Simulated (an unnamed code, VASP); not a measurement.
# Cross-check of Al27BN27 (start site: B_i (void)) between VASP and the unnamed code, part 2 of 2

Aim: how closely do two programs agree when they are given the same cell, functional and k mesh? Of the first pair: The structure shown is the start of the unnamed-code relaxation below; VASP solves that cell, so the two are compared at the walk's first step.

VASP 6.6.1 and the unnamed code.

So far. Step 3 (VASP: single point, r2SCAN, start cell, pair 1): The run ends at a pressure of -2.74 GPa, with forces up to 5.0 eV/Å.

### 4. Comparison

Known differences besides the potentials themselves: VASP starts from the moments at which the unnamed code ended; VASP keeps PBE cores, the unnamed code makes them for the functional; fixed occupations in the unnamed code, narrow Gaussian smearing in VASP; the cutoff is 500 eV in the unnamed code and 580 eV in VASP (PREC = Accurate, projectors in real space). Total energies have different zeros and are not compared.

Forces on 10 of the 55 atoms, those with the largest forces and the largest differences (eV/Å; atoms numbered as in POSCAR):

```csv
atom,"unnamed code x, y, z","VASP x, y, z"
Al1,"4.498, -1.248, 0.864","4.489, -1.258, 0.874"
Al3,"-0.375, -3.558, 0.052","-0.385, -3.538, 0.058"
Al7,"0.539, -0.351, -4.755","0.543, -0.354, -4.738"
Al8,"-0.092, 1.271, -2.468","-0.116, 1.258, -2.470"
Al12,"0.350, -0.880, 3.992","0.349, -0.887, 3.970"
Al16,"-0.393, 4.335, 1.167","-0.399, 4.329, 1.168"
Al18,"-4.740, 0.299, -0.337","-4.729, 0.298, -0.341"
N30,"-0.487, 0.447, -0.803","-0.466, 0.417, -0.784"
N36,"2.885, 2.479, 3.302","2.886, 2.472, 3.306"
B55,"-0.317, 0.044, -0.359","-0.320, 0.077, -0.361"
```

The forces differ by 8.6 meV/Å r.m.s., which is 0.7 % of the r.m.s. force of 1.245 eV/Å (both taken over all components). Moments aren't recorded for both runs of this pair, so they may hold unlike magnetic states. The cell carries a charge of +2 e against a uniform background, so its pressure also hangs on how the neutralising background is counted, and in a defect's cell a gap may be the spacing between its levels.

### 5. The unnamed code: relaxation, r2SCAN

This run makes the geometry at which the two programs are then compared.

The structure compared here is the end of the unnamed-code relaxation.

This is the run of step 2 again, met here at its other cell.

### 6. VASP: single point, r2SCAN, relaxed atoms in a fixed cell, pair 2

The same cell, functional and mesh now go to VASP, with its own data sets.

Contents of INCAR:

```
SYSTEM = Al27BN27
PREC = Accurate
ENCUT = 580
EDIFF = 1E-06
NELM = 200
ISMEAR = 0
SIGMA = 0.01
LREAL = Auto
ALGO = Normal
METAGGA = R2SCAN
LASPH = .TRUE.
NELECT = 217
NBANDS = 152
ISPIN = 2
MAGMOM = 0.01 0 0.01 0 0 0 0 0 0 0 0 0.01 0 0 0 0 0 0 0 0 0 0 0 0 0 0 0 0 0 0 0.01 0 0 0.03 -0 0.03 -0 0 0 0.01 0 0.01 0 0 0.03 0 0 0 0 0 0 0 0 -0 0.17
LORBIT = 11
LWAVE = .FALSE.
LCHARG = .FALSE.
ISIF = 2
ISYM = 0
NUPDOWN = 1
GGA_COMPAT = .FALSE.
LMIXTAU = .TRUE.
NCORE = 2
```

Contents of POSCAR:

```
Al27BN27
1.0
    0.0000000000      6.5541898500      6.5541898500
    6.5541898500      0.0000000000      6.5541898500
    6.5541898500      6.5541898500      0.0000000000
Al N B
27 27 1
Direct
    0.9962800837      0.0131147287      0.9937669021
    0.9987261967      0.0028475974      0.3315842499
    0.9960472406      0.0134961882      0.6617093575
    0.9995607796      0.3305885500      0.9997920309
    0.9993169458      0.3307493601      0.3346630831
    0.9965376963      0.3433857081      0.6621223409
    0.9852297003      0.6490391779      0.0146959042
    0.9990743069      0.6678238168      0.3329499594
    0.9984443679      0.6675322931      0.6640741929
    0.3336385696      0.0013434781      0.9993249388
    0.3335315455      0.0013435816      0.3307965705
    0.3281446662      0.0130988332      0.6619314426
    0.3324133639      0.3360954235      0.9980959522
    0.3342166685      0.3304288686      0.3349236791
    0.3341417328      0.3305731140      0.6652330358
    0.3503307564      0.6482866168      0.0159414647
    0.3344385458      0.6648489720      0.3328523611
    0.3490844199      0.6489791240      0.6508904931
    0.6650936771      0.0013519557      0.9992243907
    0.6660657938      0.0026223068      0.3317388163
    0.6659043349      0.0028384850      0.6644228889
    0.6693060413      0.3304171761      0.9998553635
    0.6666979878      0.3331875674      0.3323785897
    0.6690414683      0.3307220718      0.6649875751
    0.6672107438      0.6648414924      0.0000895871
    0.6669838098      0.6651003802      0.3326399743
    0.6674065992      0.6677838987      0.6646842880
    0.0845020254      0.0822338528      0.0822385745
    0.0841857286      0.0822961281      0.4165457667
    0.0797305740      0.0952296458      0.7453673209
    0.0822844550      0.4093894224      0.0867932829
    0.0833836518      0.4217703416      0.4111529128
    0.0833911909      0.4217694951      0.7490588688
    0.0941629179      0.7573783662      0.0536966603
    0.0838648964      0.7518037269      0.4147275588
    0.0946839908      0.7586482184      0.7603635354
    0.4165718728      0.0847551424      0.0822839454
    0.4169202316      0.0820143811      0.4168506575
    0.4165408986      0.0822248127      0.7502135582
    0.4215221434      0.4085988856      0.0871657017
    0.4162786761      0.4166737931      0.4163806456
    0.4211420567      0.4093418132      0.7479945598
    0.4189633821      0.7501214028      0.0846214806
    0.4185327812      0.7503147433      0.4122804435
    0.3880411780      0.7573702536      0.7598209913
    0.7511795187      0.0820053587      0.0826052687
    0.7500336568      0.0841663868      0.4157557248
    0.7508768660      0.0822744414      0.7498836424
    0.7506825763      0.4166758586      0.0819816861
    0.7503919328      0.4168994610      0.4160853465
    0.7455449764      0.4217411692      0.7490420403
    0.7466031784      0.7503039431      0.0842140233
    0.7494517336      0.7517258319      0.4151008153
    0.7490812568      0.7518010116      0.7495360564
    0.1963213353      0.7467590637      0.8619675708
```

Contents of KPOINTS:

```
Points of the shifted mesh
1
Reciprocal
 0.2500000000  0.2500000000  0.2500000000 1
```

PAW data sets: Al, N and B (PBE family, release 64).

Command:

```bash
$ mpirun -np 8 vasp_std
```

Numbers of over 12 decimals in the logs are rounded to 6 here.

The program printed:

```text
[banner, memory and clock lines left out]
running    8 mpi-ranks, on    1 nodes
[...]
[... a notice as in an earlier step ...]

 LDA part: xc-table for (None), standard interpolation
 POSCAR, INCAR and KPOINTS ok, starting setup
[...]
entering main loop
       N       E                     dE             d eps       ncg     rms          rms(c)
DAV:   1     0.829127417307E+03    0.82913E+03   -0.11075E+05   608   0.145E+03
DAV:   2    -0.539849698934E+03   -0.13690E+04   -0.12980E+04   744   0.293E+02
DAV:   3    -0.648327038121E+03   -0.10848E+03   -0.10749E+03   736   0.888E+01
DAV:   4    -0.649975306331E+03   -0.16483E+01   -0.16439E+01   712   0.115E+01
DAV:   5    -0.650006794896E+03   -0.31489E-01   -0.31463E-01   776   0.147E+00BRMIX: very serious problems
 the old and the new charge density differ
 old charge density:   219.00000 new  217.00000
    0.460E+01
DAV:   6    -0.550731732018E+03    0.99275E+02   -0.21093E+02   696   0.319E+01    0.206E+01
DAV:   7    -0.530281171750E+03    0.20451E+02   -0.10767E+01   688   0.100E+01    0.118E+01
DAV:   8    -0.552347853783E+03   -0.22067E+02   -0.19707E+01   696   0.120E+01    0.758E+00
DAV:   9    -0.529891850588E+03    0.22456E+02   -0.11584E+01   640   0.103E+01    0.123E+00
[...]
DAV:  19    -0.534227725841E+03   -0.70079E-04   -0.17518E-05   672   0.187E-02    0.724E-03
DAV:  20    -0.534227726899E+03   -0.10583E-05   -0.28932E-06   576   0.545E-03    0.358E-03
DAV:  21    -0.534227727602E+03   -0.70254E-06   -0.13296E-06   464   0.474E-03
   1 F= -.53422773E+03 E0= -.53422773E+03  d E =-.110379E-16  mag=     1.0000
```

OUTCAR, selected parts (step 6):

```text
  FREE ENERGIE OF THE ION-ELECTRON SYSTEM (eV)
  ---------------------------------------------------
  free  energy   TOTEN  =      -534.2277276020 eV

  energy  without entropy=     -534.2277276020  energy(sigma->0) =     -534.22772760

 magnetization (x)
# of ion       s       p       d       tot
------------------------------------------
    1        0.004   0.006   0.000   0.010
    2        0.000   0.000   0.000   0.000
    3        0.006   0.006   0.000   0.012
    4        0.000   0.001   0.000   0.001
    5        0.001   0.001   0.000   0.002
    6        0.002   0.002   0.000   0.004
    7       -0.001   0.001   0.000   0.000
    8       -0.000   0.000   0.000   0.000
    9       -0.000   0.000   0.000   0.000
   10        0.000   0.000   0.000   0.000
   11        0.000   0.000   0.000   0.000
   12        0.004   0.006   0.000   0.010
   13       -0.000   0.002   0.000   0.002
[...]
--------------------------------------------------
tot          0.072   0.412   0.000   0.484
```

The run ends at a pressure of -3.91 GPa, with forces up to 0.057 eV/Å.

### 7. Comparison

What differs besides the data sets and the points named for the pairs above, as far as they apply: site moments are counted in spheres of each program's own size. Total energies have different zeros and are not compared.

Compared:

```csv
quantity,unnamed code,VASP,difference
"total moment, fixed by the input (μB)",1.00,1.00,0.00
moment on B55 (μB),0.17,0.30,-0.13
```

The largest component of a force difference here is 53 meV/Å. The cell carries a charge of +2 e against a uniform background, so its pressure also hangs on how the neutralising background is counted, and in a defect's cell a gap may be the spacing between its levels. The total moments and the pattern agree; the site moments differ because the programs count them in spheres of different size.

### 8. Results

```yaml
r_m_s_force_difference_single_point_r2scan_start_cell_pair_1: 0.69 % of the r.m.s. force
difference_in_moment_on_b55_single_point_r2scan_relaxed_atoms_in_a_fixed_cell_pair_2: -0.13 μB
r_m_s_force_difference_single_point_r2scan_relaxed_atoms_in_a_fixed_cell_pair_2: 11 meV/Å
```

What this shows: The r.m.s. force difference is 11 meV/Å (single point, r2SCAN, relaxed atoms in a fixed cell, pair 2), within the 12 meV/Å picked in this series as the mark of a large difference. Such differences can come from data sets, numerical settings and the points named under the comparisons, not from the functional's error against experiment.

[Lines on the potential files, build, host, timing and source positions are cut from VASP's logs without a mark.]

[Logs are printed without paths, hosts, clocks, repeated set-up lines and the standing remarks that a program may print on its own settings, such as how far it seeks lower states.]

[Hosts, paths, dates, database ids (printed as entryN), source tags and the programs' standing remarks are cut or masked in the printed files.]

[VASP runs that did not converge can be left out without a line of their own.]
